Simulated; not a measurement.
# From formation energies to a reaction energy: Al4Ni3Pd

Method: DFT PBE, scalar-relativistic, plane waves, PAW. All cells share a 420 eV cutoff and Γ-centred k meshes spaced at most about 0.3 Å⁻¹ (about 0.25 or finer for metals, 2π included). No spin polarisation.

Energies over the elements count from the elements' standard structures at the same level, with no fitted energy shifts.

These are static total energies at zero pressure.

A trial structure of Al4Ni3Pd (reached from: Ni/Pd ordered on a cell of AlNi; relaxed: space group P4/mmm (No. 123), a = 4.144 Å, c = 5.946 Å) has a formation energy of -0.683 eV/atom. At its composition the lowest mixture among the elements and 17 reference phases computed alike (others may be missing) consists of these:

```csv
phase,source,ΔE_f (eV/atom)
AlNi (P4/mmm),Materials Project,-0.653
AlPd (P2_13),Materials Project,-0.901
```

Question: Write the balanced decomposition and find its energy per atom, per formula unit and per mole of formula units.

Answer: Balancing Al, Ni and Pd gives Al4Ni3Pd → 3 AlNi + AlPd. The left side holds 8 atoms, and the products take 6/8 (AlNi) and 2/8 (AlPd) of them. The mixture therefore lies at 6/8 × (-0.653) + 2/8 × (-0.901) = -0.715 eV/atom. The reaction energy is -0.715 − (-0.683) = -0.032 eV/atom. Times 8 atoms that is -0.256 eV per Al4Ni3Pd, and times 96.485 it is -25 kJ per mole of Al4Ni3Pd. Decomposition is downhill, so the trial structure is unstable against this mixture.
